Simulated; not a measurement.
B2O3: energy above lowest point and pressure against volume per atom

Equation of state of a cubic crystal from periodic Kohn-Sham density functional theory without spin; pressure corrected for the finite basis. The results are calculated, by a development build.

Cell of the first row (space group Pn-3m, No. 224):
```
B2O3
1.0
      4.0746     0.0000     0.0000
      0.0000     4.0746     0.0000
      0.0000     0.0000     4.0746
B O
4 6
Direct
  0.25000 0.25000 0.25000
  0.75000 0.75000 0.25000
  0.75000 0.25000 0.75000
  0.25000 0.75000 0.75000
  0.50000 0.00000 0.00000
  0.00000 0.50000 0.00000
  0.00000 0.00000 0.50000
  0.50000 0.50000 0.00000
  0.50000 0.00000 0.50000
  0.00000 0.50000 0.50000
```

Settings of every row: formula B2O3; structure type cubic X2O3; functional PBE; spin treatment none; k mesh 26x26x26; occupation method fermi-dirac; occupation width 0.061225619 eV; wave cutoff 420 eV; datasets soft-1 PAW; density cutoff ratio 4.

Limits: a cubic model structure, not a phase known at ambient conditions.

| row | volume per atom (Å³) | energy above lowest point (meV/atom) | pressure (GPa) |
| --- | --- | --- | --- |
| 1 | 6.765 | ? | ? |
| 2 | 6.909 | 8.9 | 10.322 |
| 3 | 7.053 | 2.12 | 4.861 |
| 4 | 7.197 | 0 | -0.064 |
| 5 | 7.341 | 2.08 | -4.503 |
| 6 | 7.484 | 7.96 | -8.505 |
| 7 | 7.628 | 17.24 | -12.111 |

Question: what energy above lowest point and pressure should row 1 give?

Worked fit of energy above lowest point. Take u = (V_r/V)^(2/3) − 1 with V_r = 7.269 Å³ an atom, which is twice the finite (Eulerian) strain; such expansions in the strain, on which the Birch-Murnaghan equation of state is built, carry the rest volume and the bulk modulus. The shown rows have u = 0.03444, 0.02031, 0.00666, -0.00655, -0.01924, -0.03163. Least squares give energy above lowest point = 0.548 − 159.29 × u + 11662.5 × u² meV/atom; a straight line predicts inner rows, each left out in turn, worse (root mean square 4.9 against 0.024 meV/atom). The rows lie off it by 0.00, 0.00, 0.00, -0.01, 0.03, -0.01. Its lowest point lies at u = 0.0068, or V = 7.195 Å³ an atom, and the curvature there gives the bulk modulus at fixed shape and fractions, B = (4/9)(1 + u)² E″(u)/V = 234 GPa. The withheld row has u = 0.04907, so the fit gives 0.548 − 159.29 × (0.04907) + 11662.5 × (0.04907)² = 20.81 meV/atom.

The calculation gave 20.84 meV/atom. The fit lies 0.03 meV/atom (0.14 % of the column's range) below it; its largest miss of a shown row is 0.03 meV/atom. This row lies beyond the range of the fit.

Worked fit of pressure. Take u = (V_r/V)^(2/3) − 1 with V_r = 7.269 Å³ an atom, which is twice the finite (Eulerian) strain; such expansions in the strain, on which the Birch-Murnaghan equation of state is built, carry the rest volume and the bulk modulus. The shown rows have u = 0.03444, 0.02031, 0.00666, -0.00655, -0.01924, -0.03163. Least squares give pressure = −2.3452 + 336.988 × u + 892.08 × u² GPa; a straight line predicts inner rows, each left out in turn, worse (root mean square 0.37 against 0.011 GPa). The rows lie off it by 0.003, -0.006, -0.003, 0.011, -0.006, 0.001 (root mean square 0.0059 GPa). The pressure vanishes at u = 0.0068, or V = 7.195 Å³ an atom, and there the bulk modulus at fixed shape and fractions is B = −V dP/dV = (2/3)(1 + u) dP/du = 234 GPa. The withheld row has u = 0.04907, so the fit gives −2.3452 + 336.988 × (0.04907) + 892.08 × (0.04907)² = 16.339 GPa.

The calculation gave 16.378 GPa. The fit lies 0.039 GPa (0.14 % of the column's range) below it; its largest miss of a shown row is 0.011 GPa. This row lies beyond the range of the fit.
